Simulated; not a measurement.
Computed with an electronic-structure code, DFT PBE, scalar-relativistic, plane waves, PAW. Cutoff 420 eV, Γ-centred meshes of about 0.25 Å⁻¹ or finer for metals and 0.3 Å⁻¹ for insulators (2π included), Gaussian smearing. No spin polarisation.

Relaxed structures of HfSi2B4, with energies over the first row. Coordination counts B or Si atoms around Hf (for each partner element, those within 1.25 times its shortest distance or 1.15 times the sum of covalent radii, where it is the nearest in units of that sum or under 1.3; a plus sign parts groups by distance over the sum of covalent radii).

```csv
#,form,sites,V (Å³/atom),coordination,ΔE (meV/atom)
1,Cm,"Hf 2a; Si 4b; B 2a, 4b, 2a",12.3,Hf 13,0
2,Pmmm,Hf 1b; Si 2t; B 4u,11.0,Hf 12,9
```

A further structure, relaxed alike:

```
CELL_PARAMETERS angstrom
3.04096 0.00000 0.00000
-1.52048 2.63355 0.00000
0.00000 0.00000 9.71778
ATOMIC_POSITIONS crystal
Hf 0.00000 0.00000 0.00000
Si 0.00000 0.00000 0.63271
Si 0.00000 0.00000 0.36729
B 0.66667 0.33333 0.18619
B 0.33333 0.66667 0.18619
B 0.33333 0.66667 0.81381
B 0.66667 0.33333 0.81381
```

Problem. Place it among the others.

Solution. It is the lowest, 32 meV/atom below row 1, with space group P6/mmm (No. 191) and 11.1 Å³/atom. Counting B or Si atoms around Hf, this cell has Hf 12+2 and row 1 has Hf 13. This cell holds B–B nets (shortest 1.76 Å); row 1 holds Si–Si pairs (shortest 2.33 Å) and B–B units of three or more atoms (shortest 1.57 Å). Hf has 12 B at 2.52 Å, 6 Hf at 3.04 Å and 2 Si at 3.57 Å; Si is surrounded by 6 B at 2.49 Å and 1 Si at 2.58 Å; B is surrounded by 3 B at 1.76 Å, 3 Si at 2.49 Å and 3 Hf at 2.52 Å.

Even the lowest cell shown lies +0.04 eV/atom against the elements' standard structures at this level. For metals, differences of a few meV/atom aren't resolved. Spin–orbit coupling, which can matter for Hf, is left out. The further cell has imaginary phonons (to 189i cm⁻¹), so it is a saddle point at this level. With atoms moved at random, row 2 (by 42 meV/atom) fell into a lower structure. Row 1 had no clear such test and can be a saddle point. Some types were kept out of the candidates beforehand, so the set may lack a known form.

Wall times, where recorded: PBE cell relaxation (3 runs, 7 atoms), 37 s to 4 min each on one thread; PBE phonon run, 8.3 min on 3 threads. They ran on Intel Xeon Platinum 8259CL (Skylake/Cascade Lake). Launch command of the longest: `dft run input.yaml --threads 3 --pin off --max-ram 7680MiB --backend cpu --events-out ev --progress --plain --runs-dir out`. This isn't a like-for-like benchmark. The hosts were shared with other jobs. The program was a development build.
